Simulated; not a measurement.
Computed with DFT PBE, scalar-relativistic, plane waves, PAW. Settings: cutoff 420 eV, Γ-centred meshes spaced at most about 0.3 Å⁻¹, and about 0.25 Å⁻¹ or finer for metals (2π included), Gaussian smearing. No spin polarisation.

Temperature and zero-point effects are left out.

Question: Which of these relaxed structures of GeAs5 is the lowest in energy?
A. Space group P6/mmm (No. 191), hexagonal, a = 4.851 Å, c = 9.734 Å. Ge has 2 As at 2.59 Å and 6 As at 2.80 Å; As on a site of symmetry 6/mmm has 2 As at 2.28 Å; around As on a site of symmetry -6m2 lie 3 As at 2.80 Å and 3 Ge at 2.80 Å; As on a site of symmetry 6mm is surrounded by 1 As at 2.28 Å and 1 Ge at 2.59 Å.
B. Space group P6/mmm (No. 191), hexagonal, a = 9.117 Å, c = 2.542 Å. Around Ge lie 2 Ge at 2.54 Å; around As on a site of symmetry mmm lie 4 As at 2.54–2.63 Å; As on a site of symmetry -6m2 is surrounded by 5 As at 2.54–2.63 Å.
C. Space group P-62m (No. 189), hexagonal, a = 5.198 Å, c = 5.216 Å. Ge has 12 As at 3.00 Å; As on a site of symmetry m2m has 2 As at 2.56 Å, 2 Ge at 3.00 Å and 8 As at 3.21–3.25 Å; As on a site of symmetry -6 has 3 As at 3.00 Å, 3 Ge at 3.00 Å and 6 As at 3.21 Å.

Answer: C. The next of these, B, lies 151 meV/atom higher. Counting As atoms around Ge (those within 1.25 times the shortest such distance or 1.15 times the sum of covalent radii, 1.27 where that leaves under three; a plus sign parts nearer from farther groups; the shortest distance is added where it exceeds 1.18 times the sum of covalent radii): C has Ge 12 from 3.0 Å; B has Ge 6+18 from 4.6 Å; A has Ge 8. C holds As–As units of three or more atoms (shortest 2.56 Å); B holds Ge–Ge chains (shortest 2.54 Å) and As–As bonds in all directions (shortest 2.54 Å); A holds As–As units of three or more atoms (shortest 2.28 Å). All come from invented guesses. The lowest form computed isn't among them: it has space group P6/mmm (No. 191), 19.7 Å³/atom and lies 19 meV/atom below the best shown. Even the lowest of the cells shown lies +0.42 eV/atom against the elements.

In P-62m, P6/mmm at 30.5 Å³/atom, P6/mmm at 33.1 Å³/atom an odd number of electrons in the primitive cell allows no gap without spin; a larger cell or a magnetic state could open one. Cells relaxed within their symmetry can be saddle points. Some candidate types were left out of the draw beforehand, so a known form may be missing.
